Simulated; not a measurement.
**SnS: S-33 nuclear quadrupole resonance**

Cell: a structure deposited in the COD, ions relaxed with PBE at fixed cell.

```cif
data_SnS
_symmetry_space_group_name_H-M 'Pnma'
_symmetry_Int_Tables_number 62
_cell_length_a 11.3200
_cell_length_b 4.0500
_cell_length_c 4.2420
_cell_angle_alpha 90.000
_cell_angle_beta 90.000
_cell_angle_gamma 90.000
loop_
_atom_site_label
_atom_site_type_symbol
_atom_site_symmetry_multiplicity
_atom_site_Wyckoff_symbol
_atom_site_fract_x
_atom_site_fract_y
_atom_site_fract_z
Sn Sn 4 c 0.1204 0.2500 0.1080
S S 4 c 0.8517 0.2500 0.4769
```

One atom of each set is listed.

Computed with an electronic-structure code: DFT, LDA, plane waves and PAW, scalar-relativistic, 420 eV cutoff, Γ-centred 4×11×10 k-points, Fermi–Dirac smearing 0.02 eV.

S-33: I = 3/2, Q = -69.40 mb (year-2017 value). Static lattice, zero field.

(1) Predict the zero-field S-33 lines of each site.

## Answers

(1) For I = 3/2 there is one line, ν = (|C_Q|/2)(1 + η²/3)^½.

| site | atoms | V_zz (10²¹ V/m²) | C_Q (MHz) | η | line frequencies (MHz) |
| --- | --- | --- | --- | --- | --- |
| S | 4 | -2.88 | 4.83 | 0.09 | 2.42 |

Without spin–orbit coupling (the program notes it for Sn) the gradients can shift by some per cent, and by up to a factor of two, as the program warns.

Hardware: 1 thread of Intel Xeon Platinum 8488C (Sapphire Rapids) (x86_64; 16 cores open to the job, memory cap 3.0 GiB, no GPU), a shared host with a load of 0.3 a core. Wall time 54 s, CPU time 49 s, peak memory 0.9 GiB.
